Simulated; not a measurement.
Input and steps of a relaxation of cell and atoms on PtS2 (CdI2 type) (PBEsol). It starts from a supercell of the PBEsol minimum, slightly strained and with each coordinate displaced at random by about 0.06 Å.

```yaml
crystal:
  lattice:
    - [7.0479862467, -0.0024634961, 0.0246925745]
    - [-1.7630632868, 3.0967500928, -0.0316104436]
    - [0.0167774658, -0.03991447, 4.8967012743]
  atoms:
    - { symbol: Pt, position: [-0.0035896426, -0.0011293613, 0.0013912914] }
    - { symbol: S, position: [0.1679047453, 0.6829859094, 0.2525880757] }
    - { symbol: S, position: [0.3439280665, 0.3418539271, 0.7413396988] }
    - { symbol: Pt, position: [0.506694894, -0.0218991596, 0.0036700098] }
    - { symbol: S, position: [0.6594893903, 0.6560336335, 0.2419679256] }
    - { symbol: S, position: [0.8405516664, 0.3482643867, 0.7573106551] }
kpoints:
  mp_grid: { grid: [6, 6, 4] }
hamiltonian:
  xc: pbesol
scf:
  occupations: { method: fermi_dirac, width: 0.05 }
relax:
  f_tol: 0.01
  cell: {}
  max_steps: 120
output:
  write_density: true
  write_potential: true
  elf: true
  volumetric_format: npy
```

The trajectory has 8 recorded frames, each with fractional positions and then forces in eV/Å along x, y and z. The last, and any step after a large change of cell, is solved on a basis re-selected at its cell; pressure is positive in compression.

Step 1: energy 0.0 meV/atom from step 1, largest force component 1.760 eV/Å, pressure +0.81 GPa; a = 7.048 Å, b = 3.564 Å, c = 4.897 Å, α = 91.01°, β = 89.60°, γ = 119.67°
```
Pt 0.9964 0.9989 0.0014     0.799   0.762   0.089
S  0.1679 0.6830 0.2526     0.161  -0.445  -0.323
S  0.3439 0.3419 0.7413    -0.106  -0.771   0.606
Pt 0.5067 0.9781 0.0037    -1.760   1.208  -0.803
S  0.6595 0.6560 0.2420     0.935  -0.155   0.670
S  0.8406 0.3483 0.7573    -0.029  -0.598  -0.240
```

Step 2: energy -25.3 meV/atom from step 1, largest force component 0.604 eV/Å, pressure -0.36 GPa; a = 7.185 Å, b = 3.555 Å, c = 4.851 Å, α = 90.23°, β = 89.65°, γ = 119.66°
```
Pt 0.0025 0.9835 0.9980    -0.276   0.507   0.130
S  0.1670 0.6523 0.2462    -0.021   0.266  -0.034
S  0.3366 0.3504 0.7542     0.256  -0.477  -0.006
Pt 0.5023 0.0100 0.0013    -0.072   0.155  -0.125
S  0.6701 0.6901 0.2434     0.327  -0.604   0.159
S  0.8366 0.3198 0.7551    -0.213   0.153  -0.124
```

Q: Estimate where the relaxation ends.

A:
Step 3: energy -38.3 meV/atom from step 1, largest force component 0.039 eV/Å, pressure +0.39 GPa; a = 7.121 Å, b = 3.565 Å, c = 4.858 Å, α = 90.03°, β = 89.62°, γ = 120.06°
```
Pt 0.0025 0.0010 0.0000     0.001   0.017  -0.029
S  0.1681 0.6675 0.2468     0.000  -0.031   0.029
S  0.3371 0.3352 0.7527    -0.002   0.005  -0.039
Pt 0.5025 0.0008 0.9994    -0.011  -0.001   0.033
S  0.6679 0.6663 0.2467    -0.024  -0.002   0.029
S  0.8369 0.3354 0.7526     0.036   0.012  -0.024
```

Step 4: energy -38.5 meV/atom from step 1, largest force component 0.024 eV/Å, pressure -0.31 GPa; a = 7.140 Å, b = 3.568 Å, c = 4.843 Å, α = 90.02°, β = 89.85°, γ = 119.97°
```
Pt 0.0025 0.0011 0.9998    -0.004   0.005   0.000
S  0.1686 0.6676 0.2475     0.015  -0.005  -0.022
S  0.3364 0.3346 0.7519    -0.009  -0.002   0.024
Pt 0.5025 0.0008 0.9997     0.000   0.005   0.000
S  0.6685 0.6670 0.2475     0.010   0.010  -0.024
S  0.8365 0.3350 0.7519    -0.011  -0.014   0.023
```

Step 5: energy -38.6 meV/atom from step 1, largest force component 0.011 eV/Å, pressure -0.05 GPa; a = 7.138 Å, b = 3.566 Å, c = 4.825 Å, α = 90.01°, β = 89.93°, γ = 119.97°
```
Pt 0.0025 0.0010 0.9997    -0.007  -0.001   0.004
S  0.1689 0.6674 0.2482     0.007   0.005  -0.002
S  0.3361 0.3346 0.7512    -0.004   0.000   0.001
Pt 0.5025 0.0011 0.9997     0.007  -0.002  -0.001
S  0.6689 0.6675 0.2483     0.008   0.003  -0.006
S  0.8362 0.3346 0.7512    -0.011  -0.005   0.004
```

Step 6: energy -38.7 meV/atom from step 1, largest force component 0.006 eV/Å, pressure +0.06 GPa; a = 7.139 Å, b = 3.569 Å, c = 4.797 Å, α = 90.00°, β = 89.98°, γ = 119.99°
```
Pt 0.0025 0.0010 0.9997     0.000  -0.005   0.003
S  0.1691 0.6674 0.2494    -0.003   0.006   0.004
S  0.3359 0.3345 0.7501     0.000   0.002  -0.004
Pt 0.5025 0.0011 0.9997     0.004  -0.005  -0.002
S  0.6691 0.6677 0.2494     0.001  -0.001   0.004
S  0.8359 0.3344 0.7500    -0.002   0.003  -0.004
```

Step 7: energy -38.7 meV/atom from step 1, largest force component 0.003 eV/Å, pressure +0.03 GPa; a = 7.141 Å, b = 3.570 Å, c = 4.786 Å, α = 90.00°, β = 89.97°, γ = 120.00°
```
Pt 0.0025 0.0010 0.9997     0.002  -0.003   0.001
S  0.1690 0.6675 0.2498    -0.003   0.003   0.002
S  0.3359 0.3345 0.7496     0.001   0.001  -0.002
Pt 0.5025 0.0011 0.9997     0.001  -0.002  -0.001
S  0.6691 0.6676 0.2498    -0.002  -0.001   0.002
S  0.8359 0.3344 0.7496     0.001   0.003  -0.002
```

Step 8: energy -38.7 meV/atom from step 1, largest force component 0.003 eV/Å, pressure +0.03 GPa; a = 7.141 Å, b = 3.570 Å, c = 4.786 Å, α = 90.00°, β = 89.97°, γ = 120.00°
```
Pt 0.0025 0.0010 0.9997     0.002  -0.003   0.001
S  0.1690 0.6675 0.2498    -0.003   0.003   0.002
S  0.3359 0.3345 0.7496     0.001   0.001  -0.001
Pt 0.5025 0.0011 0.9997     0.001  -0.002  -0.001
S  0.6691 0.6676 0.2498    -0.002  -0.001   0.002
S  0.8359 0.3344 0.7496     0.001   0.003  -0.002
```

The walk took 7 steps, besides SCFs solved again on a fresh basis, and changed the volume by -1.1 %. The last SCF, on a fresh basis, lies 38.7 meV an atom below the first. At the end: space group P-3m1 (No. 164), trigonal; a = 3.570 Å, c = 4.786 Å in the conventional setting, 17.61 Å³ an atom. Pt has 6 S at 2.38 Å; S has 3 Pt at 2.38 Å.

Command: `dft run input.yaml --threads 2 --pin off --max-ram 2211MiB --backend cpu --events-out ev --progress --plain --runs-dir out`. Wall time 2.1 min on 2 threads of Arm Neoverse V1, with other jobs on the host; peak host memory 0.47 GiB.

Calculated for a static, non-magnetic cell.
